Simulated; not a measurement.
Level of theory: DFT PBE, scalar-relativistic, plane waves, PAW. All cells share a 420 eV cutoff and Γ-centred k meshes spaced at most about 0.3 Å⁻¹ (about 0.25 or finer for metals, 2π included). No spin polarisation.

All energies are static (0 K, no zero-point motion).

Task: Order these relaxed structures of CuW4 by energy, lowest first, with the energy over the lowest of them.
A.

```xyz
10
Lattice="1.5975 -2.2141 0.0000 1.5975 2.2141 0.0000 0.0000 0.0000 21.8467" Properties=species:S:1:pos:R:3 pbc="T T T"
Cu    1.5975    1.1070    0.9486
Cu    1.5975   -1.1070   20.8981
W     1.5975    1.1070    9.7873
W     1.5975   -1.1070   12.0594
W     1.5975    1.1070   14.3211
W     1.5975   -1.1070   16.5868
W     1.5975   -1.1070    7.5256
W     1.5975   -1.1070    3.0214
W     1.5975    1.1070    5.2598
W     1.5975    1.1070   18.8253
```

B.

```xyz
5
Lattice="0.0000 2.1983 10.9778 1.6000 0.0000 10.9778 1.6000 2.1983 0.0000" Properties=species:S:1:pos:R:3 pbc="T T T"
Cu    0.0000    0.0000    0.0000
W     1.6000    2.1983    8.8660
W     1.6000    2.1983   13.0895
W     1.6000    2.1983    4.3535
W     1.6000    2.1983   17.6020
```

Result: A (0 meV/atom), B (70 meV/atom). Forms: A Cmme; B Fmmm. Counting all near atoms (those within 1.25 times the shortest distance at each site; a plus sign parts nearer from farther groups): A has Cu 12, W 8+6; B has Cu 8+6, W 8+6. Both come from invented guesses. Even the lowest of the cells shown lies +0.10 eV/atom against the elements.

Spin–orbit coupling, which can matter for W, is left out. Cells relaxed within their symmetry can be saddle points. Some types were kept out of the candidates beforehand, so the set may lack a known form.
